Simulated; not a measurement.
## CdI2-type CrSe₂

The computed numbers are results of PBE, scalar-relativistic (collinear spin) in a plane-wave PAW code at 420 eV, 12×12×6 k-mesh, Gaussian smearing of 0.05 eV; PAW files: the program's generated set soft_2.

```
Cr Se
1.0
     3.50333    0.00000    0.00000
    -1.75166    3.03397    0.00000
     0.00000    0.00000    5.91864
Cr Se
1 2
Direct
  0.00000 0.00000 0.00000
  0.33333 0.66667 0.24564
  0.66667 0.33333 0.75436
```

The structure was built from a prototype; whether the compound forms in it isn't claimed.

Magnetic state: ferromagnetic, site spin moments Cr 2.41; Se -0.18 μB.

The run above is the reference. The same cell was run again with other input settings; several of them aren't fit for production, so the rows show the settings' effect and aren't properties of the material.

| keys changed | outcome | ΔE (meV/atom) | P (GPa) | gap on the mesh (eV) | cell moment (μB) | largest force component (eV/Å) | SCF iterations | rough core-seconds | new warnings |
| --- | --- | --- | --- | --- | --- | --- | --- | --- | --- |
| none (reference) | converged | 0.0 | 0.0 | metal | 2.17 | 0.000 | – | – | – |
| scf.initial_density.chi_scale: 0.3; hamiltonian.hubbard: {"sites": [{"species": "Cr", "l": "d", "u_eff": 2.0}], "double_counting": "amf"} | converged | – | 0.3 | metal | 2.28 | 0.038 | 20 | 40 | filled band counts differ across k points |
| basis.ecutwfc: 420 → "700 eV" | converged | -1.4 | 0.0 | metal | 2.17 | 0.001 | 14 | 60 | – |
| scf.occupations.width: 0.05 → null; scf.occupations.method: "gaussian" → "tetrahedron" | converged | 0.0 | 0.0 | metal | 2.16 | 0.006 | 17 | 29 | band table not solved further; tetrahedron derivatives may miss energy slope |
| hamiltonian.xc: "pbe" → "rpbe" | converged | – | 2.7 | metal | 2.17 | 0.116 | 14 | 28 | – |
| scf.eigensolver.kind: "davidson" | converged | 0.0 | 0.0 | metal | 2.17 | 0.000 | 16 | 30 | – |
| basis.xc_grid: 2 | converged | 0.0 | 0.0 | metal | 2.17 | 0.000 | 14 | 28 | – |

These changes also left energy (to 0.1 meV/atom), pressure, gap, moment and forces as in the reference: scf.n_extra_bands: 8; scf.algorithm: "density_mixing".

ΔE is the energy with the smearing extrapolated to zero. It is left out where the change alters the Hamiltonian or the spin treatment. The varied runs start from atomic densities (corrected by the program's trained start where that serves), with the default search for lower states unless a row changes it, while the reference went on from a saved state, so a magnet may end in another state whatever the setting.

**Question.** What happens with these changes: hamiltonian.xc: "pbe" → "pbesol"?

**Answer.** outcome converged, P (GPa) -4.1, gap on the mesh (eV) metal, cell moment (μB) 2.17, largest force component (eV/Å) 0.231, SCF iterations 14, rough core-seconds 22.

**Question.** What happens with these changes: hamiltonian.pseudopotentials: {"kind": "paw", "source": "jth"}?

**Answer.** outcome converged, P (GPa) 1.3, gap on the mesh (eV) metal, cell moment (μB) 2.16, largest force component (eV/Å) 0.174, SCF iterations 12, rough core-seconds 13, new warnings cutoff below recommended; radial quadrature taken.

Other pseudopotential files need their own cutoff; where it is too low, pressure and moments show the cutoff and not the files.

Of the reference: The run wasn't fully tested for a lower electronic state. Site moments are of spin, integrated over atomic spheres. The structure is built of weakly bound layers, and this functional has no dispersion term, so their spacing and all that hangs on it (volume, the soft elastic constants, low modes, dielectric constants) are poorly given. The moments were started parallel, and the real magnetic order may be another.

Hardware for the timed runs behind this: 2 threads of Arm Neoverse V2. The hosts were shared with other jobs. The program was a development build.
